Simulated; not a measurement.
# The stack of 2H-MoTe2 under 1T-PtS2, shifted by a third of the diagonal between two gates, part 2 of 4

Aim: charge, voltage and capacitance of the stack of 2H-MoTe2 under 1T-PtS2, shifted by a third of the diagonal in a field-effect set-up.

Plane-wave DFT, PBE-D3(BJ), built-in PAW (the session's first sound run).

So far. Step 2 (Relaxation): The lattice constant a goes from 3.560 to 3.522 Å.

## 3. Gated layer, added electrons 0, start network

The slab is cut off from its images along the normal. A charged sheet stands for each gate, the layer takes the opposite charge, and a barrier ahead of the sheet keeps electrons from leaking to it. The uncharged case sets the zero; a dense mesh is needed because few carriers fill a small part of the zone.

The cell differs from the one that the last finished run ended in (c 48.838 → 48.034 Å).

Contents of input.yaml:

```yaml
crystal:
  lattice:
    - [3.5217916956, 0.0, 0.0]
    - [-1.7608958478, 3.0499610752, 0.0]
    - [0.0, 0.0, 48.0343888706]
  atoms:
    - { symbol: Te, position: [0.3333333333, 0.6666666667, 0.4049182358] }
    - { symbol: Mo, position: [0.0, 0.0, 0.4425672175] }
    - { symbol: Te, position: [0.3333333333, 0.6666666667, 0.4802741966] }
    - { symbol: S, position: [0.0, 0.0, 0.5429292758] }
    - { symbol: Pt, position: [0.3333333333, 0.6666666667, 0.5689455062] }
    - { symbol: S, position: [0.6666666667, 0.3333333333, 0.5950817642] }
  periodic: [true, true, false]
  symmetry: { detect: true }
kpoints:
  mp_grid: { grid: [48, 48, 1] }
  band_path:
    path: [[0, 0, 0], [0.5, 0, 0], [0.33333333, 0.33333333, 0], [0, 0, 0]]
    npoints: 16
hamiltonian:
  xc: pbe
  dispersion: d3bj
scf:
  occupations: { method: fermi_dirac, width: 0.02585 }
  convergence: { dr2_threshold: 1.0e-10 }
output:
  forces: true
  eigenvalues: true
  dos: { projected: true, e_range: [-3, 3], de: 0.01 }
  write_potential: true
  write_density: true
  volumetric_format: npy
  elf: true
external_charges:
  - { charge: 0, barrier: 10, axis: 3, height: 31.084, sigma: 0.25 }
  - { charge: 0, barrier: 10, axis: 3, height: 16.95, sigma: 0.25 }
```

Started as:

```bash
dft run input.yaml --threads 4 --pin off --max-ram 12288MiB --backend cpu --events-out ev --progress --plain --runs-dir out
```

Numbers of over 12 decimals in the logs are rounded to 6 here.

What it wrote:

```text
[...]
Crystal: 6 atoms, lattice volume = 515.953 Å³
Basis set: ecut = 420 eV, 9995 PW (Γ), exchange–correlation on 48×48×648 points (8 copies of the dense FFT grid, shifted against one another)
Bands: 46, of which v1, the nominal top of the filled ones, is band 38 counted from 1 (37 counted from 0)
Symmetry: 6 space group operations
[...]
k-points: 217 of 2304 (time reversal used)
[...]
SCF iter   1: F=—  HF=-33247.224627 eV  |F-HF|=—  |Δ(HF+E_count)|=         —  Δρ=2.38e-3  dr2=3.86e-1  ethr=1.77e-3  ⟨swp⟩=23.0  Hψ=84565  notcnv=0  defer=2
[...]
SCF iter  16: F=-33247.200600 eV  HF=-33247.200600 eV  |F-HF|=9.90e-10  |Δ(HF+E_count)|=   1.48e-9  Δρ=6.97e-8  dr2=3.78e-11  ethr=1.00e-12  ⟨swp⟩=25.0  Hψ=85665  notcnv=0
SCF 1 converged in 16 iterations: F = -33247.200600 eV  dr2 = 3.78e-11
[...]
NSCF: frozen V_eff on 49 k-points
[...]
SCF converged after 16 iterations
Free energy (F): -33247.200600 eV
[...]
Internal energy: -33247.200600 eV  (E = F + TS)
E sigma→0 (E₀):  -33247.200600 eV
Entropy (-TS):   -0.000000 eV (-0.000 meV/atom)
Fermi energy:    -4.400156 eV
[...]
--- Forces (eV/Å), atoms and charges each counted from 1 ---
  atom   1  Te     0.00000000    -0.00000000     0.23737053
  atom   2  Mo     0.00000000     0.00000000     0.02092378
  atom   3  Te     0.00000000    -0.00000000     0.00086339
  atom   4  S      0.00000000     0.00000000     0.00083347
  atom   5  Pt     0.00000000     0.00000000    -0.01191697
  atom   6  S     -0.00000000    -0.00000000    -0.09137157
  external charge   1     0.00000000     0.00000000     0.10296363
  external charge   2     0.00000000     0.00000000    -0.25966504
  max |Σ_I F_I| component, the external charges' with the atoms': 1.23e-6 eV/Å
--- Band table (eV; the first three rows and the last of 217) ---
  k-point 0: bands = [... 34 lower, -5.7787, -5.5344, -5.5344, -4.8765, -2.6152, -2.6152, -1.5573, -1.5573, ... 4 higher]
  k-point 1: bands = [... 34 lower, -5.7975, -5.5429, -5.5108, -4.8732, -2.6467, -2.6236, -1.5869, -1.5517, ... 4 higher]
  k-point 2: bands = [... 34 lower, -5.8335, -5.5678, -5.4598, -4.8646, -2.7361, -2.6482, -1.6707, -1.5354, ... 4 higher]
  k-point 216: bands = [... 34 lower, -6.5298, -6.5065, -6.4215, -4.7188, -3.7973, -3.7123, -3.5178, -2.7406, ... 4 higher]
```

Wall time 4.2 min (4 threads of Arm Neoverse V2, shared host); peak memory 3.3 GiB; 17 min of CPU time.

This step gave:

```
gap along the path                                                                  : 0.6615 eV
smallest direct gap along the path                                                  : 0.8789 eV
gap, the smaller of path and mesh                                                   : 0.6615 eV
potential beyond the upper barrier and gate, less the barrier, from the Fermi level : 4.714 eV
```

Running mean over a fixed 2.5 Å (it still follows the layers) of the planar mean; beyond a gate it holds the 10 eV model barrier. Table of electron's electrostatic potential energy less the Fermi level by z:

| z (Å) | electron's electrostatic potential energy less the Fermi level (eV) |
| --- | --- |
| 4 | 14.1 |
| 5 | 14.1 |
| 6 | 14.1 |
| 7 | 14.1 |
| 8 | 14.1 |
| 9 | 14.1 |
| 10 | 14.1 |
| 11 | 14.1 |
| 12 | 14.1 |
| 13 | 14.1 |
| 14 | 14.1 |
| 15 | 14.1 |
| 16 | 12.8 |
| 17 | 8.64 |
| 18 | 2.53 |
| 19 | -0.983 |
| 20 | -5.27 |
| 21 | -8.33 |
| 22 | -7.27 |
| 23 | -2.89 |
| 24 | 0.395 |
| 25 | -0.747 |
| 26 | -5.72 |
| 27 | -10.8 |
| 28 | -9.89 |
| 29 | -3.08 |
| 30 | 3.16 |
| 31 | 9.26 |
| 32 | 13.3 |
| 33 | 14.7 |
| 34 | 14.7 |
| 35 | 14.7 |
| 36 | 14.7 |
| 37 | 14.7 |
| 38 | 14.7 |
| 39 | 14.7 |
| 40 | 14.7 |
| 41 | 14.7 |
| 42 | 14.7 |
| 43 | 14.7 |
| 44 | 14.7 |

The density of states has structure finer than the step of the table below, so its rows give means over 0.2 eV, whole bins alone (the curve runs from -3 to 2.34 eV). Peaks (eV: height): -1.92: 10.4, -1.74: 12.3, -1.62: 11.3, -1.56: 10.4, 1.17: 10.2, 1.36: 12.5, 1.50: 17.4.

Density of states against energy, zero at the Fermi level of the run, which the smearing sets inside the gap; means over each step:

energy (eV), density of states (states/eV a cell) and a bar:
```
     -2.8        4.4 ###############
     -2.6        6.0 ####################
     -2.4        4.6 ###############
     -2.2        3.8 #############
     -2.0        6.4 #####################
     -1.8        8.8 #############################
     -1.6        9.1 ##############################
     -1.4        4.2 ##############
     -1.2        2.5 ########
     -1.0        3.3 ###########
     -0.8        3.1 ##########
     -0.6        4.2 ##############
     -0.4        1.6 #####
     -0.2        0.0 
      0.0        0.0 
      0.2        0.0 
      0.4        1.9 ######
      0.6        3.9 #############
      0.8        2.5 ########
      1.0        4.8 ################
      1.2        7.5 #########################
      1.4        7.6 #########################
      1.6        6.3 #####################
      1.8        3.5 ############
      2.0        4.3 ##############
      2.2        2.5 ########
```

Projected DOS per atom over height of the atomic layer and energy from the Fermi level. Layers: Te Mo Te S Pt S from below.

Values in states/eV, 22 rows by 6 columns, each cell a mean:
```
0.54 1.01 0.63 0.04 0.02 0.02
0.81 2.01 1.07 0.10 0.05 0.05
0.65 1.65 0.53 0.17 0.14 0.16
0.77 3.26 0.52 0.94 0.86 0.93
0.67 3.08 0.49 1.24 1.18 1.27
0.20 1.41 0.22 0.94 1.00 1.00
0.04 0.24 0.07 0.66 0.71 0.69
0.05 0.27 0.10 0.96 1.08 1.03
0.01 0.03 0.01 0.11 0.13 0.13
0.00 0.00 0.00 0.00 0.00 0.00
0.00 0.04 0.00 0.00 0.00 0.00
0.33 1.60 0.56 0.10 0.03 0.07
0.62 1.80 0.82 0.06 0.04 0.08
0.87 1.80 0.56 0.06 0.05 0.09
0.56 1.05 0.55 0.06 0.06 0.09
0.88 1.69 0.83 0.58 0.43 0.61
1.19 1.95 1.18 1.90 1.02 2.01
1.42 1.69 1.42 1.04 0.99 1.03
0.41 0.78 0.41 0.73 0.85 0.77
0.47 0.93 0.51 0.78 0.97 0.89
0.80 1.36 0.79 0.84 0.89 0.98
0.79 0.97 0.69 0.75 0.70 0.72
```
Columns: height of the atomic layer (Å) from 19.4 to 28.6 (not evenly spaced); rows upwards: energy from the Fermi level (eV) from -2.98 to 2.32.

The electronic bands at the labelled points (eV, zero at the Fermi level of the run, which the smearing sets inside the gap):

| point | band 35 | band 36 | band 37 | band 38 | band 39 | band 40 | band 41 | band 42 |
| --- | --- | --- | --- | --- | --- | --- | --- | --- |
| Γ | -1.38 | -1.13 | -1.13 | -0.48 | 1.78 | 1.78 | 2.84 | 2.84 |
| halfway | -1.78 | -1.28 | -1.27 | -1.06 | 0.47 | 1.32 | 1.37 | 1.92 |
| M | -2.57 | -1.96 | -1.05 | -0.56 | 1.16 | 1.43 | 1.52 | 1.56 |
| halfway | -2.38 | -2.19 | -1.91 | -0.49 | 0.78 | 1.09 | 1.28 | 1.78 |
| K | -2.13 | -2.11 | -2.02 | -0.32 | 0.60 | 0.69 | 0.88 | 1.66 |
| halfway | -1.76 | -1.49 | -1.08 | -0.85 | 0.54 | 0.81 | 1.20 | 1.62 |
| Γ | -1.38 | -1.13 | -1.13 | -0.48 | 1.78 | 1.78 | 2.84 | 2.84 |

Force by atom:

| atom | x (eV/Å) | y (eV/Å) | z (eV/Å) | size |
| --- | --- | --- | --- | --- |
| Te1 | 0.000 | 0.000 | 0.237 | 0.237 |
| Mo2 | 0.000 | 0.000 | 0.021 | 0.021 |
| Te3 | 0.000 | 0.000 | 0.001 | 0.001 |
| S4 | 0.000 | 0.000 | 0.001 | 0.001 |
| Pt5 | 0.000 | 0.000 | -0.012 | 0.012 |
| S6 | 0.000 | 0.000 | -0.091 | 0.091 |

Electrostatic potential energy in the ca plane at fractional y = 0.667, with atoms of Te and Pt within 0.2 Å of it. With pseudopotentials it is smooth inside the atoms' cores, unlike the true potential.

Ten even steps from '0' (-49 eV) to '9' (11 eV), each cell a mean:
```
99999999999998888777777665677777788777677777
99999999999998888777777655677777788776677777
99999999999998887776677666677667778777777777
99999999999998887754446777765445677877764346
99999999999998877548854677755885577877630002
99999999999998877579984677647998477887610000
99999999999998877569974677646997477887620001
99999999999998877645545777754554677877751014
99999999999998887765567766776556778777776566
```
Columns run along c (16.0 Å, from fractional 0.26 to 0.59 of the cell; values clipped at the 3rd and 97th percentile), rows up along a (3.5 Å). Atoms in or near the plane, at fractional coordinates: Te at (0.40, 0.33), Te at (0.48, 0.33), Pt at (0.57, 0.33).

ELF in the ca plane at fractional y = 0.667, with atoms of Te and Pt within 0.2 Å of it. It is the smooth field of the valence electrons, not physical close to the nuclei.

Ten even steps from '0' (0.00) to '9' (0.85), each cell a mean:
```
00001234443122224443210267764224677764100000
00000112332123212322100378774224678874200000
00023566665222235665520156764223677653100000
01368875556522366556772013433443343210000000
03699852135532454214685001235775321000000000
03799740014532442001586101357777531000000000
03799841014532453002686101247777431000000000
02589864346532465435783012334664332100000000
00246776666422256666741135553333455431000000
```
Columns run along c (16.0 Å, from fractional 0.35 to 0.68 of the cell), rows up along a (3.5 Å). Atoms in or near the plane, at fractional coordinates: Te at (0.40, 0.33), Te at (0.48, 0.33), Pt at (0.57, 0.33).

Valence density in the ca plane at fractional y = 0.667, with atoms of Te and Pt within 0.2 Å of it. It is the smooth field of the valence electrons, not physical close to the nuclei.

Ten steps, logarithmic in the rise over the least value, from '0' (0 e/Å³) to '9' (16 e/Å³), each cell a mean:
```
01111222221111100012222222222100000000000000
01111123221111000012222112222100000000000000
11222222222222110011222222222100000000000000
23433221222343211001123454321000000000000000
36875321124687421000135786421000000000000000
48996321125899631000147998521000000000000000
47986321124798531000136887521000000000000000
34653221123465321001124665321000000000000000
12222222222232210001222333221100000000000000
```
Columns run along c (16.0 Å, from fractional 0.39 to 0.72 of the cell), rows up along a (3.5 Å). Atoms in or near the plane, at fractional coordinates: Te at (0.40, 0.33), Te at (0.48, 0.33), Pt at (0.57, 0.33).

The gap, the smaller of path and mesh, is 0.662 eV.

## 4. Gated layer, added electrons -1×10¹³ per cm², start atoms

input.yaml, the sections that differ from step 3:

```yaml
total_charge: 0.010742
kpoints:
  mp_grid: { grid: [48, 48, 1] }
output:
  forces: true
  eigenvalues: true
  write_potential: true
  write_density: true
  volumetric_format: npy
external_charges:
  - { charge: 0, barrier: 10, axis: 3, height: 31.084, sigma: 0.25 }
  - { charge: -0.005371, axis: 3, height: 32.584, sigma: 0.33 }
  - { charge: 0, barrier: 10, axis: 3, height: 16.95, sigma: 0.25 }
  - { charge: -0.005371, axis: 3, height: 15.45, sigma: 0.33 }
# crystal, hamiltonian, scf: as in step 3
```

What it wrote:

```text
[...]
Crystal: 6 atoms, lattice volume = 515.953 Å³
Basis set: ecut = 420 eV, 9995 PW (Γ), exchange–correlation on 48×48×648 points (8 copies of the dense FFT grid, shifted against one another)
Bands: 46, of which v1, the nominal top of the filled ones, is band 38 counted from 1 (37 counted from 0)
Symmetry: 6 space group operations
[...]
k-points: 217 of 2304 (time reversal used)
[...]
SCF iter   1: F=—  HF=-33249.138153 eV  |F-HF|=—  |Δ(HF+E_count)|=         —  Δρ=3.93e-2  dr2=9.76e0  ethr=3.10e-3  ⟨swp⟩=23.1  Hψ=84200  notcnv=0  defer=1
[...]
SCF iter  19: F=-33247.148869 eV  HF=-33247.148869 eV  |F-HF|=3.75e-9  |Δ(HF+E_count)|=   2.52e-9  Δρ=1.08e-7  dr2=3.29e-11  ethr=1.00e-12  ⟨swp⟩=27.6  Hψ=87175  notcnv=0
SCF 1 converged in 19 iterations: F = -33247.148869 eV  dr2 = 3.29e-11
[...]
SCF converged after 19 iterations
Free energy (F): -33247.148869 eV
[...]
Internal energy: -33247.148014 eV  (E = F + TS)
E sigma→0 (E₀):  -33247.148442 eV
Entropy (-TS):   -0.000855 eV (-0.142 meV/atom)
Fermi energy:    -4.997503 eV
[...]
--- Forces (eV/Å), atoms and charges each counted from 1 ---
  atom   1  Te     0.00000000    -0.00000000     0.22247286
  atom   2  Mo     0.00000000     0.00000000     0.02369289
  atom   3  Te     0.00000000    -0.00000000     0.00628547
  atom   4  S      0.00000000     0.00000000     0.00480554
  atom   5  Pt     0.00000000     0.00000000    -0.01200864
  atom   6  S     -0.00000000    -0.00000000    -0.09090138
  external charge   1     0.00000000     0.00000000     0.10064073
  external charge   2     0.00000000     0.00000000    -0.00024349
  external charge   3     0.00000000     0.00000000    -0.25498809
  external charge   4     0.00000000     0.00000000     0.00024453
  max |Σ_I F_I| component, the external charges' with the atoms': 4.29e-7 eV/Å
--- Band table (eV; the first three rows and the last of 217) ---
  k-point 0: bands = [... 34 lower, -6.0475, -5.8231, -5.8231, -5.1557, -2.8628, -2.8628, -1.8430, -1.8430, ... 4 higher]
  k-point 1: bands = [... 34 lower, -6.0679, -5.8316, -5.7974, -5.1524, -2.8943, -2.8712, -1.8726, -1.8375, ... 4 higher]
  k-point 2: bands = [... 34 lower, -6.1050, -5.8565, -5.7436, -5.1434, -2.9838, -2.8958, -1.9563, -1.8211, ... 4 higher]
  k-point 216: bands = [... 34 lower, -6.7747, -6.7588, -6.7025, -5.0081, -4.0513, -3.9623, -3.8021, -3.0205, ... 4 higher]
```

It took 4.4 min on 4 threads; peak memory 3.3 GiB.

This step gave:

* energy at zero smearing: -33247.1484 eV
* potential beyond the upper barrier and gate, less the barrier, from the Fermi level: 5.344 eV

Force by atom:

| atom | x (eV/Å) | y (eV/Å) | z (eV/Å) | size |
| --- | --- | --- | --- | --- |
| Te1 | 0.000 | 0.000 | 0.222 | 0.222 |
| Mo2 | 0.000 | 0.000 | 0.024 | 0.024 |
| Te3 | 0.000 | 0.000 | 0.006 | 0.006 |
| S4 | 0.000 | 0.000 | 0.005 | 0.005 |
| Pt5 | 0.000 | 0.000 | -0.012 | 0.012 |
| S6 | 0.000 | 0.000 | -0.091 | 0.091 |

Against the uncharged case this takes -0.60 V.

## 5. Gated layer, added electrons -2×10¹³ per cm², start atoms

input.yaml, as its differences from that of step 4:

```diff
@@ -14,3 +14,3 @@
   symmetry: { detect: true }
-total_charge: 0.010742
+total_charge: 0.021482
 kpoints:
@@ -31,4 +31,4 @@
   - { charge: 0, barrier: 10, axis: 3, height: 31.084, sigma: 0.25 }
-  - { charge: -0.005371, axis: 3, height: 32.584, sigma: 0.33 }
+  - { charge: -0.010741, axis: 3, height: 32.584, sigma: 0.33 }
   - { charge: 0, barrier: 10, axis: 3, height: 16.95, sigma: 0.25 }
-  - { charge: -0.005371, axis: 3, height: 15.45, sigma: 0.33 }
+  - { charge: -0.010741, axis: 3, height: 15.45, sigma: 0.33 }
```

What it wrote:

```text
[...]
Crystal: 6 atoms, lattice volume = 515.953 Å³
Basis set: ecut = 420 eV, 9995 PW (Γ), exchange–correlation on 48×48×648 points (8 copies of the dense FFT grid, shifted against one another)
Bands: 46, of which v1, the nominal top of the filled ones, is band 38 counted from 1 (37 counted from 0)
Symmetry: 6 space group operations
[...]
k-points: 217 of 2304 (time reversal used)
[...]
--- Band table (eV; the first three rows and the last of 217) ---
  k-point 0: bands = [... 34 lower, -6.3166, -6.1119, -6.1119, -5.4353, -3.1116, -3.1116, -2.1289, -2.1289, ... 4 higher]
  k-point 1: bands = [... 34 lower, -6.3389, -6.1203, -6.0839, -5.4318, -3.1431, -3.1200, -2.1585, -2.1233, ... 4 higher]
  k-point 2: bands = [... 34 lower, -6.3769, -6.1452, -6.0271, -5.4226, -3.2325, -3.1447, -2.2421, -2.1070, ... 4 higher]
  k-point 216: bands = [... 34 lower, -7.0206, -7.0121, -6.9836, -5.2973, -4.3064, -4.2163, -4.0835, -3.3004, ... 4 higher]
[key lines of the parts left out:]
SCF converged after 18 iterations
Free energy (F): -33247.093782 eV
Fermi energy:    -5.309003 eV
```

Run time: 4.3 min. Hardware: 4 threads; peak memory 3.3 GiB.

Against the uncharged case this takes -0.91 V.

## 6. Gated layer, added electrons -4×10¹³ per cm², start atoms

input.yaml, as its differences from that of step 5:

```diff
@@ -14,3 +14,3 @@
   symmetry: { detect: true }
-total_charge: 0.021482
+total_charge: 0.042966
 kpoints:
@@ -31,4 +31,4 @@
   - { charge: 0, barrier: 10, axis: 3, height: 31.084, sigma: 0.25 }
-  - { charge: -0.010741, axis: 3, height: 32.584, sigma: 0.33 }
+  - { charge: -0.021483, axis: 3, height: 32.584, sigma: 0.33 }
   - { charge: 0, barrier: 10, axis: 3, height: 16.95, sigma: 0.25 }
-  - { charge: -0.010741, axis: 3, height: 15.45, sigma: 0.33 }
+  - { charge: -0.021483, axis: 3, height: 15.45, sigma: 0.33 }
```

What it wrote:

```text
[...]
Crystal: 6 atoms, lattice volume = 515.953 Å³
Basis set: ecut = 420 eV, 9995 PW (Γ), exchange–correlation on 48×48×648 points (8 copies of the dense FFT grid, shifted against one another)
Bands: 46, of which v1, the nominal top of the filled ones, is band 38 counted from 1 (37 counted from 0)
Symmetry: 6 space group operations
[...]
k-points: 217 of 2304 (time reversal used)
[...]
--- Band table (eV; the first three rows and the last of 217) ---
  k-point 0: bands = [... 34 lower, -6.8547, -6.6869, -6.6869, -5.9946, -3.6162, -3.6162, -2.6987, -2.6987, ... 4 higher]
  k-point 1: bands = [... 34 lower, -6.8819, -6.6953, -6.6534, -5.9909, -3.6477, -3.6247, -2.7282, -2.6932, ... 4 higher]
  k-point 2: bands = [... 34 lower, -6.9215, -6.7200, -6.5908, -5.9811, -3.7371, -3.6493, -2.8116, -2.6769, ... 4 higher]
  k-point 216: bands = [... 34 lower, -7.5445, -7.5250, -7.5194, -5.8718, -4.8226, -4.7442, -4.6307, -3.8584, ... 4 higher]
[key lines of the parts left out:]
SCF converged after 16 iterations
Free energy (F): -33246.974355 eV
Fermi energy:    -5.905921 eV
```

It took 4.2 min on 4 threads; peak memory 3.3 GiB.

Against the uncharged case this takes -1.51 V.

## 7. Gated layer, added electrons -7×10¹³ per cm², start atoms

input.yaml, as its differences from that of step 6:

```diff
@@ -14,3 +14,3 @@
   symmetry: { detect: true }
-total_charge: 0.042966
+total_charge: 0.07519
 kpoints:
@@ -31,4 +31,4 @@
   - { charge: 0, barrier: 10, axis: 3, height: 31.084, sigma: 0.25 }
-  - { charge: -0.021483, axis: 3, height: 32.584, sigma: 0.33 }
+  - { charge: -0.037595, axis: 3, height: 32.584, sigma: 0.33 }
   - { charge: 0, barrier: 10, axis: 3, height: 16.95, sigma: 0.25 }
-  - { charge: -0.021483, axis: 3, height: 15.45, sigma: 0.33 }
+  - { charge: -0.037595, axis: 3, height: 15.45, sigma: 0.33 }
```

What it wrote:

```text
[...]
Crystal: 6 atoms, lattice volume = 515.953 Å³
Basis set: ecut = 420 eV, 9995 PW (Γ), exchange–correlation on 48×48×648 points (8 copies of the dense FFT grid, shifted against one another)
Bands: 46, of which v1, the nominal top of the filled ones, is band 38 counted from 1 (37 counted from 0)
Symmetry: 6 space group operations
[...]
k-points: 217 of 2304 (time reversal used)
[...]
--- Band table (eV; the first three rows and the last of 217) ---
  k-point 0: bands = [... 34 lower, -7.6612, -7.5424, -7.5424, -6.8331, -4.3897, -4.3897, -3.5481, -3.5481, ... 4 higher]
  k-point 1: bands = [... 34 lower, -7.6982, -7.5507, -7.4987, -6.8292, -4.4212, -4.3982, -3.5775, -3.5426, ... 4 higher]
  k-point 2: bands = [... 34 lower, -7.7396, -7.5752, -7.4277, -6.8188, -4.5105, -4.4230, -3.6606, -3.5266, ... 4 higher]
  k-point 216: bands = [... 34 lower, -8.3812, -8.3094, -8.2840, -6.7247, -5.6104, -5.5741, -5.4228, -4.6912, ... 4 higher]
[key lines of the parts left out:]
SCF converged after 16 iterations
Free energy (F): -33246.772994 eV
Fermi energy:    -6.774040 eV
```

The job ended after 4.4 min (4 threads; peak memory 3.3 GiB; 17 min of CPU time).

Against the uncharged case this takes -2.37 V.

(Part 2 of 4 ends here.)

[Logs are printed without paths, hosts, clocks, repeated set-up lines and the standing remarks that a program may print on its own settings, such as how far it seeks lower states.]

[Hosts, paths, dates, database ids (printed as entryN), source tags and the programs' standing remarks are cut or masked in the printed files.]

[Maps of the electrostatic potential energy from the program leave out the sawtooth potential of an applied field or a dipole correction, so their vacuum need not be flat; planar profiles and work functions include it.]

[The density of states shown here was stored with 400 of the rows of the run's finer table, so its peaks can read low, often by over a quarter, or be missed, and its means over a window can be off by a tenth or more.]
